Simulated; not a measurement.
Theory: DFT PBE, scalar-relativistic, plane waves, PAW. Settings: cutoff 420 eV, Γ-centred meshes spaced at most about 0.3 Å⁻¹ (2π included), Gaussian smearing. No spin polarisation.

Each guess is relaxed in cell and atoms at zero pressure, on a coarse mesh first where it starts far from rest and then on a converged one. The steps can't lower the symmetry of the start, but it can rise. Energies are static (0 K, no zero-point motion).

Two unrelaxed guesses for Sn2GeSe3:

A.

Space group Cmcm (No. 63). a = 4.282 Å, b = 11.629 Å, c = 12.869 Å, α = 90.00°, β = 90.00°, γ = 90.00°
| atom | site | symmetry | x | y | z |
| --- | --- | --- | --- | --- | --- |
| Sn | 8f | m.. | 0.5000 | 0.1200 | 0.9167 |
| Ge | 4c | m2m | 0.5000 | 0.1200 | 0.2500 |
| Se | 8f | m.. | 0.5000 | 0.3560 | 0.9167 |
| Se | 4c | m2m | 0.5000 | 0.3560 | 0.2500 |

B.

Space group P-3m1 (No. 164). a = 4.227 Å, b = 4.227 Å, c = 10.354 Å, α = 90.00°, β = 90.00°, γ = 120.00°
```
atom  site  symmetry       x       y       z
  Sn    2d       3m. 0.6667  0.3333  0.8333
  Ge    1b      -3m. 0.0000  0.0000  0.5000
  Se    2d       3m. 0.3333  0.6667  0.6667
  Se    1a      -3m. 0.0000  0.0000  0.0000
```

Problem. Which guess leads to the lower structure, and by how much?

Solution. B ends lower, by 6 meV/atom. A: Cmcm at 26.7 Å³/atom → Cmcm at 26.7 Å³/atom; B: P-3m1 at 26.7 Å³/atom → P-3m1 at 26.1 Å³/atom. Counting Ge or Se atoms around Sn (for each partner element, those within 1.25 times its shortest distance or 1.15 times the sum of covalent radii, where it is the nearest in units of that sum or under 1.3), the end of A has Sn 5 and the end of B has Sn 6. End of A. Conventional cell: a = 4.202 Å, b = 12.006 Å, c = 12.696 Å. Sn is surrounded by 1 Se at 2.74 Å and 4 Se at 3.02–3.04 Å; Ge has 1 Se at 2.52 Å and 4 Se at 2.90 Å; Se on a site of symmetry m is surrounded by 1 Sn at 2.74 Å, 2 Ge at 2.90 Å and 2 Sn at 3.02 Å; 1 more site not described. End of B. Conventional cell: a = 4.188 Å, c = 10.298 Å. Sn is surrounded by 6 Se at 3.01 Å; around Ge lie 6 Se at 2.88 Å; Se on a site of symmetry 3m is surrounded by 3 Ge at 2.88 Å and 3 Sn at 3.01 Å; 1 more site not described.

Ends held by symmetry can be saddle points. Weakly bound directions are ill-defined at this level, which has no dispersion term (Cmcm), and this can change margins and order among such cells.
